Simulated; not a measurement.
# An added Br started as a split pair with a Li atom in rocksalt LiBr, 65 atoms, charge −1

Computed with DFT, PBEsol, PAW, plane waves.

The input as it was run:

```yaml
crystal:
  lattice:
    - [10.822628, 0.000000, 0.000000]
    - [0.000000, 10.822628, 0.000000]
    - [0.000000, 0.000000, 10.822628]
  atoms:
    - { symbol: Br, position: [0.252383, 0.998529, 0.002393] }
    - { symbol: Br, position: [0.249390, 0.000643, 0.501945] }
    - { symbol: Br, position: [0.248014, 0.501218, 0.001191] }
    - { symbol: Br, position: [0.248521, 0.497745, 0.499065] }
    - { symbol: Br, position: [0.750380, 0.001458, 0.001471] }
    - { symbol: Br, position: [0.748689, 0.997590, 0.499766] }
    - { symbol: Br, position: [0.748111, 0.499160, 0.001410] }
    - { symbol: Br, position: [0.749364, 0.499425, 0.498655] }
    - { symbol: Br, position: [0.000006, 0.251329, 0.001246] }
    - { symbol: Br, position: [0.996913, 0.249767, 0.496305] }
    - { symbol: Br, position: [0.999812, 0.753083, 0.003684] }
    - { symbol: Br, position: [0.999743, 0.750293, 0.499046] }
    - { symbol: Br, position: [0.498906, 0.249894, 0.995429] }
    - { symbol: Br, position: [0.499887, 0.248018, 0.501732] }
    - { symbol: Br, position: [0.498743, 0.748505, 0.003515] }
    - { symbol: Br, position: [0.499536, 0.749526, 0.499695] }
    - { symbol: Br, position: [0.001996, 0.999003, 0.248539] }
    - { symbol: Br, position: [0.999173, 0.001684, 0.750845] }
    - { symbol: Br, position: [0.000344, 0.500747, 0.246425] }
    - { symbol: Br, position: [0.000185, 0.503947, 0.747504] }
    - { symbol: Br, position: [0.498069, 0.000858, 0.252863] }
    - { symbol: Br, position: [0.499509, 0.000432, 0.747524] }
    - { symbol: Br, position: [0.499834, 0.498640, 0.249318] }
    - { symbol: Br, position: [0.500023, 0.501482, 0.750624] }
    - { symbol: Br, position: [0.246259, 0.252663, 0.250534] }
    - { symbol: Br, position: [0.249032, 0.248793, 0.750001] }
    - { symbol: Br, position: [0.251288, 0.751751, 0.251525] }
    - { symbol: Br, position: [0.252522, 0.750498, 0.747984] }
    - { symbol: Br, position: [0.753046, 0.252654, 0.246892] }
    - { symbol: Br, position: [0.751593, 0.247733, 0.749261] }
    - { symbol: Br, position: [0.748141, 0.750146, 0.250518] }
    - { symbol: Br, position: [0.751405, 0.749059, 0.747792] }
    - { symbol: Br, position: [0.590426, 0.589099, 0.503249] }
    - { symbol: Li, position: [0.000247, 0.998348, 0.001042] }
    - { symbol: Li, position: [0.997186, 0.002232, 0.500606] }
    - { symbol: Li, position: [0.001006, 0.499647, 0.000831] }
    - { symbol: Li, position: [0.001456, 0.500144, 0.500177] }
    - { symbol: Li, position: [0.501971, 0.999065, 0.000993] }
    - { symbol: Li, position: [0.498749, 0.998355, 0.498638] }
    - { symbol: Li, position: [0.500261, 0.501974, 0.998886] }
    - { symbol: Li, position: [0.409815, 0.410750, 0.500293] }
    - { symbol: Li, position: [0.252196, 0.252504, 0.001082] }
    - { symbol: Li, position: [0.245645, 0.248321, 0.496796] }
    - { symbol: Li, position: [0.249594, 0.745529, 0.999205] }
    - { symbol: Li, position: [0.250726, 0.747992, 0.502271] }
    - { symbol: Li, position: [0.750254, 0.249883, 0.002101] }
    - { symbol: Li, position: [0.751248, 0.249319, 0.499268] }
    - { symbol: Li, position: [0.748655, 0.748835, 0.002195] }
    - { symbol: Li, position: [0.750284, 0.749236, 0.500234] }
    - { symbol: Li, position: [0.249257, 0.002210, 0.253887] }
    - { symbol: Li, position: [0.248429, 0.000544, 0.751817] }
    - { symbol: Li, position: [0.248958, 0.499532, 0.249544] }
    - { symbol: Li, position: [0.250805, 0.501804, 0.749342] }
    - { symbol: Li, position: [0.751361, 0.998510, 0.248735] }
    - { symbol: Li, position: [0.746066, 0.000903, 0.751276] }
    - { symbol: Li, position: [0.752493, 0.500939, 0.247879] }
    - { symbol: Li, position: [0.748193, 0.497271, 0.751905] }
    - { symbol: Li, position: [0.000376, 0.252222, 0.250989] }
    - { symbol: Li, position: [0.000783, 0.248484, 0.750411] }
    - { symbol: Li, position: [0.000987, 0.748100, 0.247589] }
    - { symbol: Li, position: [0.999931, 0.750621, 0.748271] }
    - { symbol: Li, position: [0.501324, 0.250886, 0.249268] }
    - { symbol: Li, position: [0.505325, 0.246393, 0.750705] }
    - { symbol: Li, position: [0.498547, 0.749521, 0.246911] }
    - { symbol: Li, position: [0.499578, 0.753897, 0.748493] }
  symmetry: { detect: false }
kpoints:
  mp_grid: { grid: [1, 1, 1], shift: [0.25, 0.25, 0.25] }
hamiltonian:
  xc: pbesol
total_charge: -1
scf:
  occupations: { method: fermi_dirac, width: 0.01 }
relax:
  f_tol: 0.03
  max_steps: 80
  escape_saddle: false
  adjacent_minimum: "off"
output:
  forces: true
  eigenvalues: true
  populations: true
  charged_corrections: { epsilon: 13 }
```

Launch command:

```sh
dft run in.yaml --threads 8 --pin off --max-ram 13300MiB --runs-dir r --events-out ev --progress --plain
```

The program printed, less machine lines and repeats, with […] for rows cut from tables:

```
Pseudopotentials: kind: paw
Functional definition: PBEsol
  exchange = pbesol_x
  correlation = pbesol_c
Crystal: 65 atoms, lattice volume = 1267.647 Å³
Basis set: ecut = 420 eV, 24837 PW (Γ), exchange–correlation on 150×150×150 points (8 copies of the dense FFT grid, shifted against one another)
Bands: 229, of which v1, the nominal top of the filled ones, is band 164 counted from 1 (163 counted from 0)
Symmetry: 1 space group operations
k-points: 1
Non-local potential: Br, projectors of the file, l = 0: 2, l = 1: 2, l = 2: 2
Non-local potential: Li, projectors of the file, l = 0: 3, l = 1: 2, l = 2: 1
[…]
Initial density: superposition of atomic densities (neutral atoms scaled as one to the charged cell's electrons: chi_scale 0, normalization atom), corrected by the library's trained network
Initial wavefunctions: pseudopotential atomic-orbital guess
Functional: x = pbesol(κ = 0.804, μ = 0.12345679012345678), c = pbesol(β = 0.046)
SCF iter   1: F=—  HF=-96878.263869 eV  |F-HF|=—  |Δ(HF+E_count)|=         —  Δρ=9.86e-3  dr2=4.10e0  ethr=1.77e-3  ⟨swp⟩=9.0  Hψ=1301  notcnv=0  defer=29
[…]
SCF iter   2: F=—  HF=-96877.971743 eV  |F-HF|=—  |Δ(HF+E_count)|=   2.92e-1  Δρ=6.79e-3  dr2=2.18e0  ethr=1.25e-3  ⟨swp⟩=3.0  Hψ=370  notcnv=0  defer=59
[…]
SCF 1 converged in 13 iterations: F = -96877.596525 eV  dr2 = 1.03e-5
[…]
relax step   1: F+E_penalty+E_count = -96877.59652452 eV  Δ(F+E_penalty+E_count) = +0.000e0 eV  max|allowed force component| = 1.456e1 eV/Å  Δτ_max = 0.0000 Å  (13 SCF iters, dr2 threshold 2.25e-5 eV, accepted)
Initial density: handed on by an earlier stage of this run
Initial wavefunctions: those handed on with the density
[…]
[…]
relax step   2: F+E_penalty+E_count = -96883.62618775 eV  Δ(F+E_penalty+E_count) = -6.030e0 eV  max|allowed force component| = 9.700e0 eV/Å  Δτ_max = 0.1991 Å  (14 SCF iters, dr2 threshold 1.00e-4 eV, accepted)
[…]
relax step   3: F+E_penalty+E_count = -96888.10823892 eV  Δ(F+E_penalty+E_count) = -4.482e0 eV  max|allowed force component| = 5.217e0 eV/Å  Δτ_max = 0.1948 Å  (5 SCF iters, dr2 threshold 1.00e-4 eV, accepted)
[…]
relax step   4: F+E_penalty+E_count = -96890.26470655 eV  Δ(F+E_penalty+E_count) = -2.156e0 eV  max|allowed force component| = 2.813e0 eV/Å  Δτ_max = 0.2000 Å  (6 SCF iters, dr2 threshold 1.00e-4 eV, accepted)
[…]
relax step   5: F+E_penalty+E_count = -96891.22676704 eV  Δ(F+E_penalty+E_count) = -9.621e-1 eV  max|allowed force component| = 6.613e-1 eV/Å  Δτ_max = 0.1946 Å  (4 SCF iters, dr2 threshold 1.00e-4 eV, accepted)
[…]
relax step   6: F+E_penalty+E_count = -96891.53287458 eV  Δ(F+E_penalty+E_count) = -3.061e-1 eV  max|allowed force component| = 4.703e-1 eV/Å  Δτ_max = 0.2000 Å  (5 SCF iters, dr2 threshold 2.73e-5 eV, accepted)
[…]
relax step   7: F+E_penalty+E_count = -96891.78263928 eV  Δ(F+E_penalty+E_count) = -2.498e-1 eV  max|allowed force component| = 3.428e-1 eV/Å  Δτ_max = 0.1948 Å  (5 SCF iters, dr2 threshold 1.38e-5 eV, accepted)
[…]
relax step   8: F+E_penalty+E_count = -96891.98647558 eV  Δ(F+E_penalty+E_count) = -2.038e-1 eV  max|allowed force component| = 3.571e-1 eV/Å  Δτ_max = 0.2000 Å  (4 SCF iters, dr2 threshold 5.94e-5 eV, accepted)
[…]
relax step   9: F+E_penalty+E_count = -96892.14889221 eV  Δ(F+E_penalty+E_count) = -1.624e-1 eV  max|allowed force component| = 2.862e-1 eV/Å  Δτ_max = 0.1960 Å  (4 SCF iters, dr2 threshold 6.77e-5 eV, accepted)
[…]
relax step  10: F+E_penalty+E_count = -96892.28696237 eV  Δ(F+E_penalty+E_count) = -1.381e-1 eV  max|allowed force component| = 9.334e-2 eV/Å  Δτ_max = 0.2000 Å  (4 SCF iters, dr2 threshold 5.26e-5 eV, accepted)
[…]
relax step  11: F+E_penalty+E_count = -96892.35101264 eV  Δ(F+E_penalty+E_count) = -6.405e-2 eV  max|allowed force component| = 7.053e-2 eV/Å  Δτ_max = 0.2000 Å  (6 SCF iters, dr2 threshold 9.26e-7 eV, accepted)
[…]
relax step  12: F+E_penalty+E_count = -96892.40816419 eV  Δ(F+E_penalty+E_count) = -5.715e-2 eV  max|allowed force component| = 8.413e-2 eV/Å  Δτ_max = 0.1951 Å  (6 SCF iters, accepted)
[…]
relax step  13: F+E_penalty+E_count = -96892.43484753 eV  Δ(F+E_penalty+E_count) = -2.668e-2 eV  max|allowed force component| = 1.940e-1 eV/Å  Δτ_max = 0.1953 Å  (5 SCF iters, dr2 threshold 4.04e-6 eV, accepted)
[…]
relax step  14: F+E_penalty+E_count = -96892.48297022 eV  Δ(F+E_penalty+E_count) = -4.812e-2 eV  max|allowed force component| = 2.428e-2 eV/Å  Δτ_max = 0.1714 Å  (4 SCF iters, dr2 threshold 3.76e-5 eV, accepted)
[…]
relax step  15: F+E_penalty+E_count = -96892.48297323 eV  Δ(F+E_penalty+E_count) = -3.015e-6 eV  max|allowed force component| = 2.416e-2 eV/Å  Δτ_max = 0.0000 Å  (4 SCF iters, accepted)
[…]
SCF 16 converged in 6 iterations: F = -96892.484532 eV  dr2 = 1.23e-8
[…]
relax step  16: F+E_penalty+E_count = -96892.48453166 eV  Δ(F+E_penalty+E_count) = -1.558e-3 eV  max|allowed force component| = 3.752e-2 eV/Å  Δτ_max = 0.1015 Å  (6 SCF iters, accepted)
[…]
preconditioner: auto → Resta (q_TF=auto, 2.178 Å⁻¹)  ε∞=3.1  [insulator: Δε(μ)=4.420 eV  Ē_g=11.830 eV  σ=0.010 eV  W_gap=1.00  n_scr=250 (ndim 8)  ℏωp=16.9 eV  f_vac=0.000  D(μ)=0.00/eV (n_scr^D=0)  ε∞_Penn≈3.1]
[…]
SCF 17 converged in 5 iterations: F = -96892.485105 eV  dr2 = 1.15e-7
relax step  17: F+E_penalty+E_count = -96892.48510499 eV  Δ(F+E_penalty+E_count) = -5.733e-4 eV  max|allowed force component| = 3.120e-2 eV/Å  Δτ_max = 0.0362 Å  (5 SCF iters, dr2 threshold 1.39e-6 eV, accepted)
[…]
preconditioner: auto → Resta (q_TF=auto, 2.178 Å⁻¹)  ε∞=3.1  [insulator: Δε(μ)=4.408 eV  Ē_g=11.828 eV  σ=0.010 eV  W_gap=1.00  n_scr=250 (ndim 8)  ℏωp=16.9 eV  f_vac=0.000  D(μ)=0.00/eV (n_scr^D=0)  ε∞_Penn≈3.1]
[…]
SCF iter   4: F=—  HF=-96892.486921 eV  |F-HF|=—  |Δ(HF+E_count)|=   1.62e-3  Δρ=7.59e-6  dr2=7.18e-7  ethr=2.61e-9  ⟨swp⟩=2.0  Hψ=332  notcnv=0  defer=61
SCF iter   5: F=-96892.486922 eV  HF=-96892.486922 eV  |F-HF|=2.01e-8  |Δ(HF+E_count)|=   5.98e-7  Δρ=1.96e-6  dr2=5.27e-8  ethr=3.05e-11  ⟨swp⟩=13.0  Hψ=1286  notcnv=0
SCF 18 converged in 5 iterations: F = -96892.486922 eV  dr2 = 5.27e-8
relax step  18: F+E_penalty+E_count = -96892.48692153 eV  Δ(F+E_penalty+E_count) = -1.817e-3 eV  max|allowed force component| = 3.276e-3 eV/Å  Δτ_max = 0.0145 Å  (5 SCF iters, accepted)
SCF converged after 5 iterations
Free energy (F): -96892.486922 eV
Harris-Foulkes:  -96892.486922 eV  (|F-HF|=2.01e-8)
Internal energy: -96892.486922 eV  (E = F + TS)
E sigma→0 (E₀):  -96892.486922 eV
Fermi energy:    5.874309 eV
--- Per-component energies (eV) ---
  E_band       = -3088.414844
  E_kinetic    = 5158.510878
  E_local      = -9847.758576  (includes V_loc(G=0)·N_el)
  E_nonlocal   = 1278.703261
  E_hartree    = 2504.795758
  E_xc         = -9016.702421
  E_vxc        = -3927.388623  (∫ρ·V_xc dr)
  E_paw        = -73321.097022  (= ΣΔE_a)
  E_vpaw       = -760.073107  (= ΣTr[D̂ρ^β])
  E_aug_tail   = 0.000503  (compensation charges beyond the density's cutoff)
  E_ewald      = -13651.984224
  E_core_change = 3.044921  (= ΣΔE_core)
  E_smearing   = -0.000000  (= −TS)
  E_closure    = -0.000000  (closes the sum)
  E_deformation_potential = -11.318879  (in the stress; not in F)
  Σ components = -96892.486922   (vs F -96892.486922, Δ=0.00e0)
--- Forces (eV/Å), atoms counted from 1 ---
  atom   1  Br    -0.00026311    -0.00005003     0.00026528
  atom   2  Br    -0.00081618     0.00021570    -0.00030141
  atom   3  Br    -0.00038878    -0.00016999    -0.00011539
  atom   4  Br    -0.00086619    -0.00006029    -0.00029804
  atom   5  Br     0.00000680    -0.00000835     0.00013851
  atom   6  Br     0.00019646    -0.00014266    -0.00015793
  atom   7  Br     0.00011101     0.00018090     0.00024365
  atom   8  Br    -0.00082670     0.00116565     0.00088224
  atom   9  Br     0.00006956    -0.00031376     0.00007184
  atom  10  Br     0.00003508    -0.00064954    -0.00028904
  atom  11  Br    -0.00009665     0.00003873     0.00001561
  atom  12  Br    -0.00030725     0.00019148    -0.00019132
  atom  13  Br    -0.00012311    -0.00082011     0.00033807
  atom  14  Br    -0.00001342    -0.00100172    -0.00044883
  atom  15  Br    -0.00000965     0.00020426     0.00073457
  atom  16  Br     0.00160614    -0.00099106     0.00038013
  atom  17  Br    -0.00003201     0.00009510    -0.00043434
  atom  18  Br    -0.00023616    -0.00014944     0.00016591
  atom  19  Br    -0.00019636    -0.00013196    -0.00065306
  atom  20  Br     0.00003145     0.00007096     0.00035576
  atom  21  Br    -0.00013408    -0.00026840    -0.00060738
  atom  22  Br     0.00006680    -0.00039935     0.00021222
  atom  23  Br    -0.00001865     0.00016177    -0.00080397
[…]
  atom  44  Li    -0.00016832     0.00064926    -0.00042718
  atom  45  Li     0.00001720    -0.00037928     0.00018030
  atom  46  Li     0.00049326     0.00008621    -0.00041665
  atom  47  Li    -0.00012428     0.00018521     0.00012362
  atom  48  Li     0.00018199    -0.00005952    -0.00050320
  atom  49  Li    -0.00008634    -0.00007499     0.00018546
  atom  50  Li    -0.00041606     0.00025894    -0.00009820
  atom  51  Li     0.00085834    -0.00054033     0.00066244
  atom  52  Li     0.00140553    -0.00025871     0.00123048
  atom  53  Li    -0.00035545     0.00015905    -0.00007554
  atom  54  Li     0.00104964    -0.00023793     0.00036593
  atom  55  Li    -0.00047880    -0.00023506    -0.00003226
  atom  56  Li    -0.00073063     0.00013204     0.00013641
  atom  57  Li     0.00097153    -0.00051939     0.00079059
  atom  58  Li     0.00019015    -0.00038566    -0.00004326
  atom  59  Li    -0.00035668     0.00059700     0.00064842
  atom  60  Li    -0.00030036     0.00088572     0.00042872
  atom  61  Li    -0.00023399    -0.00037640     0.00002301
  atom  62  Li    -0.00023522     0.00122501     0.00123697
  atom  63  Li     0.00006189    -0.00067415    -0.00011567
  atom  64  Li     0.00009464    -0.00067126     0.00084574
  atom  65  Li    -0.00021216     0.00078767     0.00017194
  max |Σ_I F_I| component: 1.01e-4 eV/Å
--- Charged-cell corrections in eV (Makov–Payne, q = -1.000 e, ε = 13.000) ---
  F (periodic)     = -96892.486922  (uncorrected; the corrections below are reported, never added to it)
  E_corr1          = +0.145195  (monopole, q²α_M/2εL)
  F Makov-Payne    = -96892.341727  (F + E_corr1; no measured alignment; for a localised charge, not one spread in a band: unchecked)
--- Band table (eV) ---
  k-point 0: bands = ["-41.1264", "-41.1260", "-41.1260", "-41.1256", "-41.0581", "-41.0578", "-41.0577", "-41.0569", "-41.0568", "-41.0566", "-41.0565", "-41.0564", "-41.0561", "-41.0542", "-41.0541", "-41.0541", "-40.9398", "-40.9393", "-40.9391", "-40.9350", "-40.9346", "-40.9343", "-40.9343", "-40.9340", "-40.9336", "-40.9326", "-40.9314", "-40.9312", "-40.9311", "-40.9310", "-40.9309", "-40.9 …
--- Relaxed structure (18 steps of the walk, 18 accepted, 0 SCFs on fresh bases) ---
  F+E_penalty+E_count = -96892.48692153 eV   max|allowed force component| = 3.276e-3 eV/Å
  atoms:
    - { symbol: Br, position: [0.24814006960133972, 0.9977975293347419, -0.0022061710362071387] }
    - { symbol: Br, position: [0.23955703986059063, 0.006490757122559357, 0.49734445372444475] }
    - { symbol: Br, position: [0.23950913251569894, 0.49735059196223763, 0.006523781676121332] }
    - { symbol: Br, position: [0.24974902270721513, 0.4990176440490309, 0.4990280783094319] }
    - { symbol: Br, position: [0.7487203675746683, 0.006362839434050156, 0.006363577559649964] }
    - { symbol: Br, position: [0.7471099395757087, 0.9965822096427184, 0.4986895603334442] }
    - { symbol: Br, position: [0.7471072331404535, 0.4986808992993497, -0.0034255070763544704] }
    - { symbol: Br, position: [0.7861911958115111, 0.46041633422817263, 0.4604002710429578] }
    - { symbol: Br, position: [-0.002306092120577971, 0.24823900634689336, -0.0021978010089220073] }
    - { symbol: Br, position: [1.0064010480670196, 0.23964220945498108, 0.4973431076820135] }
    - { symbol: Br, position: [1.0062649253543572, 0.7488190720682973, 0.006364038784188853] }
    - { symbol: Br, position: [0.9964929659828671, 0.7472085727154745, 0.4986896090210887] }
    - { symbol: Br, position: [0.4972531846668889, 0.23962125295225667, 1.0065109656942142] }
    - { symbol: Br, position: [0.49891844920147715, 0.24984775471660386, 0.4990315862730464] }
    - { symbol: Br, position: [0.49859040167719765, 0.7472008598281976, -0.00344819079754332] }
    - { symbol: Br, position: [0.4603293052437323, 0.7862800431265162, 0.46042093429412334] }
    - { symbol: Br, position: [-0.002296957945221834, 0.9977948181710014, 0.24824666274054513] }
    - { symbol: Br, position: [1.0062711564587137, 0.00637166605748376, 0.7488091292389875] }
    - { symbol: Br, position: [0.006406490750527803, 0.49734792466256245, 0.23965391977638273] }
    - { symbol: Br, position: [-0.0035231679490290734, 0.49868240235964056, 0.7472013401703862] }
    - { symbol: Br, position: [0.49724275478837165, 0.006503389081984329, 0.23964745206747481] }
    - { symbol: Br, position: [0.498581581227661, -0.003404680888431598, 0.7472064596795583] }
    - { symbol: Br, position: [0.49891778415428356, 0.49901285400346396, 0.24984054040143736] }
    - { symbol: Br, position: [0.4602416581062455, 0.4603475488577685, 0.7863503972725041] }
    - { symbol: Br, position: [0.24827653955524168, 0.2483735149389189, 0.24838223808834684] }
    - { symbol: Br, position: [0.23955855607422755, 0.2396617908382008, 0.7488647398862508] }
    - { symbol: Br, position: [0.2395805399379134, 0.7488772074182964, 0.2396881138885555] }
    - { symbol: Br, position: [0.24968455426287436, 0.747179801939906, 0.7471894590043945] }
    - { symbol: Br, position: [0.7487780744121014, 0.239671660716461, 0.23969290796771767] }
    - { symbol: Br, position: [0.7470860617205234, 0.2497945128320507, 0.7471814359406378] }
    - { symbol: Br, position: [0.7470823975079417, 0.7471863528240554, 0.24979450071966497] }
    - { symbol: Br, position: [0.7858464719818649, 0.7859520070554709, 0.7859138305518975] }
    - { symbol: Br, position: [0.6225602101606312, 0.6226252304252983, 0.6227790450572093] }
    - { symbol: Li, position: [-0.0025652372416756193, 0.9975310857357125, -0.002470545089280447] }
    - { symbol: Li, position: [0.9981721041753986, -0.0017460703496906197, 0.4990822165333009] }
    - { symbol: Li, position: [-0.0018655194066825903, 0.4990811837318775, -0.0017170082096281067] }
    - { symbol: Li, position: [0.008170565311984054, 0.49154758594073267, 0.4915279717188058] }
    - { symbol: Li, position: [0.49898400649017155, 0.9982343131538055, -0.001732930492929855] }
    - { symbol: Li, position: [0.49144571923102015, 1.0082688460322826, 0.4915122907750758] }
    - { symbol: Li, position: [0.4914263722499462, 0.4915364042453305, 1.0082861477401381] }
    - { symbol: Li, position: [0.492606386323986, 0.49268542571756024, 0.4927007843954276] }
    - { symbol: Li, position: [0.24831342041409657, 0.24841733435816696, -0.002276109421955059] }
    - { symbol: Li, position: [0.24776383734365945, 0.24785436202487224, 0.4992134569272679] }
    - { symbol: Li, position: [0.24772008299290435, 0.7469738547793955, 0.9982987380364301] }
    - { symbol: Li, position: [0.23827360153852398, 0.7548845658307389, 0.4915253951273302] }
    - { symbol: Li, position: [0.7468864899807813, 0.24780696933059695, -0.0016942870673099996] }
    - { symbol: Li, position: [0.7547698153771808, 0.2383598789729654, 0.4915248337561711] }
    - { symbol: Li, position: [0.7542822843369795, 0.7543972274468095, 0.007846611078445635] }
    - { symbol: Li, position: [0.7528131005592433, 0.7529081829443203, 0.49302500142057826] }
    - { symbol: Li, position: [0.24830946614730978, -0.002268052163577584, 0.24840002751390883] }
    - { symbol: Li, position: [0.2476788093373156, -0.0016944068341723211, 0.7469775561865779] }
    - { symbol: Li, position: [0.24775213304181284, 0.49921918877913424, 0.2478557503676418] }
    - { symbol: Li, position: [0.238242504970102, 0.4915197164303341, 0.7548517200070001] }
    - { symbol: Li, position: [0.7468660289403902, 0.9982796129076766, 0.24779913342642068] }
    - { symbol: Li, position: [0.7543148851843569, 0.007864839346757578, 0.7543755427273088] }
    - { symbol: Li, position: [0.7548167333672906, 0.4915263164935809, 0.23835002089629562] }
    - { symbol: Li, position: [0.7528549377394906, 0.49293951663237684, 0.7529424370989106] }
    - { symbol: Li, position: [-0.0023632369406284353, 0.24840953537082072, 0.24840606011682317] }
    - { symbol: Li, position: [-0.0018066735597426127, 0.24779348744478505, 0.7469729431324804] }
    - { symbol: Li, position: [-0.0018142051372486815, 0.746978962938746, 0.24779108091044078] }
    - { symbol: Li, position: [1.0077590262764173, 0.7544101344958708, 0.7543744944254228] }
    - { symbol: Li, position: [0.49912110769272156, 0.247865743443173, 0.24784266801923494] }
    - { symbol: Li, position: [0.4914336705022661, 0.2383607138961178, 0.7548558017293142] }
    - { symbol: Li, position: [0.4914239292996096, 0.7549147859629894, 0.23833344177928611] }
    - { symbol: Li, position: [0.4928399593959953, 0.752946177383696, 0.7529302875074138] }
--- Löwdin populations: 65 sites ---
  site symbol       q [e]
     0     Br      7.5482
     1     Br      7.5465
[…]
    63     Li      2.3932
    64     Li      2.3823
  spilling = 0.007535 (of n_electrons = 328.000000)
```

Absolute energies hang on the potentials; compare differences alone.

One k point and one spin start were run, so the state needn't be the lowest, and an added charge can sit in a band of the host.

Time: 4.4 min of wall time on 8 threads of an EPYC 7R43 processor, on a host shared with other runs; peak host memory 2 GiB.
